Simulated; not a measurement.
Trial structure of AsS5, not yet relaxed:

```cif
data_structure
_symmetry_space_group_name_H-M 'P-62m'
_symmetry_Int_Tables_number 189
_cell_length_a 6.0194
_cell_length_b 6.0194
_cell_length_c 5.5950
_cell_angle_alpha 90.000
_cell_angle_beta 90.000
_cell_angle_gamma 120.000
_cell_volume 175.57
loop_
_atom_site_label
_atom_site_type_symbol
_atom_site_symmetry_multiplicity
_atom_site_Wyckoff_symbol
_atom_site_fract_x
_atom_site_fract_y
_atom_site_fract_z
_atom_site_occupancy
As1 As 1 a 0.00000 0.00000 0.00000 1
S1 S 3 g 0.00000 0.68074 0.50000 1
S2 S 2 c 0.66667 0.33333 0.00000 1
```

These are results of DFT PBE, scalar-relativistic, plane waves, PAW, not measurements. Cutoff 420 eV; k points 3×3×4 on the computed 6-atom cell (Γ-centred); Gaussian smearing, width 0.10 eV; no spin polarisation.

The zero of energy is the elements' standard structures at the same level; no fitted shifts are applied.

Question: How far from equilibrium is it?

Answer: The pressure is -12.3 GPa (the mean over three directions, positive in compression), the largest force is 0.64 eV/Å, and the energy is +1.87 eV/atom against the elements. The shortest distance is 3.33 Å.

Question: Is it a good guess?

Answer: A poor one: relaxing gains about 1.1 eV/atom (the start's value is from the coarse mesh, so the gain is rough) in 34 ionic steps and ends at +0.74 eV/atom on the finer mesh. The symmetry stays P-62m (No. 189). The volume per atom shrinks by 19.0 %, from 29.3 to 23.7 Å³. The shortest distance goes from 3.33 Å (S–S) to 2.11 Å (S–S). The ratio c/a of the conventional cell changes by a factor of 1.77. Conventional cell: a = 4.642 Å, c = 7.616 Å. Around As lie 6 S at 2.68 Å; S on a site of symmetry m2m is surrounded by 2 S at 2.11 Å; around S on a site of symmetry -6 lie 3 As at 2.68 Å and 3 S at 2.68 Å.

The last run used a 12×12×6 mesh (in the run's order of axes) for its 6-atom cell and Gaussian smearing of 0.10 eV. No dispersion correction is applied, so the spacing and binding between layers, chains or molecules are poorly described. An odd number of electrons in the primitive cell allows no gap without spin; a larger cell or a magnetic state could open one. The cell is a metal run without spin; a magnetic state may lie lower. The reference forms of As and S are held partly by dispersion forces, which this level lacks. The relaxation can't lower the symmetry of the start, and the grade says only how near the guess is to its own end. A structure relaxed within its symmetry needn't be a true minimum. Another cell of AsS5 relaxed alike, in I4/mcm, lies 225 meV/atom lower, so this cell isn't the stable form at this level.

Wall time of the runs, where recorded: PBE single point (6 atoms), 3.5 s; PBE cell relaxation (5 runs, 6 to 12 atoms), 31 s to 5.9 min each. They ran on one thread of Intel Xeon at 2.7 GHz. Launch command: `dft run input.yaml --threads 1 --pin off --max-ram 2560MiB --backend cpu --events-out ev --progress --plain --runs-dir out`. Each time covers all that its run computed. The hosts were shared with other jobs. The program was a development build.
